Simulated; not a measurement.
Space group Pm (No. 6). a = 4.739 Å, b = 3.187 Å, c = 5.179 Å, α = 90.00°, β = 90.97°, γ = 90.00°
```tsv
atom	site	symmetry	x	y	z
B	1a	m	0.0029	0.0000	0.0035
B	1b	m	0.4928	0.5000	0.4960
Pd	1b	m	0.2436	0.5000	0.8425
Pd	1b	m	0.7561	0.5000	0.1556
Pd	1a	m	0.7478	0.0000	0.6589
Pt	1a	m	0.2568	0.0000	0.3436
```

Equation of state of this B₂Pd₃Pt structure (not necessarily the ground state), with shape and atoms relaxed at each volume where symmetry leaves them free. It has no gap at any of these volumes. These are results of DFT PBE, scalar-relativistic, plane waves, PAW, not measurements.

Settings: cutoff 420 eV, Γ-centred mesh 8×10×6 on the computed 6-atom cell, Gaussian smearing of 0.10 eV; no spin polarisation.

| V (Å³/atom) | E − E(largest V) (meV/atom) | P (GPa) |
| --- | --- | --- |
| 11.469 | 79.91 | 32.36 |
| 11.860 | 13.99 | 21.96 |
| 12.251 | -28.66 | 13.26 |
| 12.642 | -51.87 | 6.00 |
| 13.033 | -58.90 | 0.00 |
| 13.424 | -52.62 | -4.91 |
| 13.815 | -35.57 | -8.85 |
| 14.337 | 0.00 | -12.65 |

Task: Fit a third-order Birch–Murnaghan equation, E = E0 + (9V0B0/16)·[(x − 1)³B0' + (x − 1)²(6 − 4x)] with x = (V0/V)^(2/3), to E(V).

Result: V0 = 13.03 Å³/atom, B0 = 179 GPa, B0' = 5.6.

Spin-orbit coupling is left out, which matters for the bands of heavy elements.

The cell was found from a proposed guess, not taken from experiment.

Of two of the runs behind this (PBE cell relaxation; inputs of 6 atoms), the shorter took 25 s of wall time and the longer 3.7 min, on one thread of Intel Xeon 6975P-C (Granite Rapids). Launch command: `dft run input.yaml --threads 1 --pin off --max-ram 2560MiB --backend cpu --events-out ev --progress --plain --runs-dir out`. The hosts were shared, so the times are rough. The program was a development build.
